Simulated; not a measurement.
# S started in the widest void in zincblende MgS, 65 atoms, charge 0

All numbers come from an electronic-structure code (PAW, plane waves, no spin–orbit coupling) at the single k point (¼, ¼, ¼) without its symmetry partners. The atoms were relaxed with PBEsol in a fixed cell; other functionals are single points on those atoms unless said otherwise. The valence top and gap of the host come from its small cell on a dense mesh, with the band extrema sought between the mesh points, lined up by the mean potential, PBEsol gap 3.32 eV, HSE06 gap 4.56 eV.

Cell: a = 11.303 Å, b = 11.303 Å, c = 11.303 Å, α = 90.00°, β = 90.00°, γ = 90.00°.

Nearest atoms after relaxation, from the placed atom (for vacancies from the middle of the vacant sites): S at 2.13 Å, Mg at 2.38 Å, Mg at 2.56 Å, Mg at 2.56 Å, S at 3.05 Å, S at 3.46 Å, S at 3.46 Å.

Chemical potentials μ are those of reference phases of the elements at zero temperature by the same functional (the usual solids, diamond for C, grey Sn, and the molecules H2, N2, O2, F2, Cl2, Br2 and S8).

| functional | E(defect) − E(host) − Σ nμ + q·E_VBM (eV) | monopole (eV) | alignment (eV) | formation energy at E_F = VBM (eV) | moment (μB) | wall time, shared host |
| --- | --- | --- | --- | --- | --- | --- |
| PBEsol | 1.28 | 0.00 | 0.00 | 1.28 | 0 (no spin) | 44 s on NVIDIA H100 (relaxation) |

**Question.** Estimate the formation energy and moment that HSE06 gives on these atoms.

**Answer.** 1.61 eV at E_F = VBM, moment 0 (no spin).

HSE06 one-electron levels near the gap (the ten most localised at most), from the host's valence top:

```
level (eV)  spin  filling  atoms sharing it  element of the atom with most weight
     -0.29  both     2.00              32.9                                spread
     -0.26  both     2.00              26.9                                spread
     -0.25  both     2.00              37.4                                spread
     -0.17  both     2.00              34.4                                spread
     -0.13  both     2.00              34.4                                spread
     -0.12  both     2.00              30.1                                spread
     -0.09  both     2.00              29.9                                spread
      0.00  both     2.00              37.2                                spread
      0.66  both     2.00               5.2                                     S
      0.73  both     2.00               5.2                                     S
```

All elements are taken at their own reference at once; growth conditions shift these energies, within the limits that competing phases set.

One k point and a cell of this size can leave errors of several tenths of an eV in such numbers.
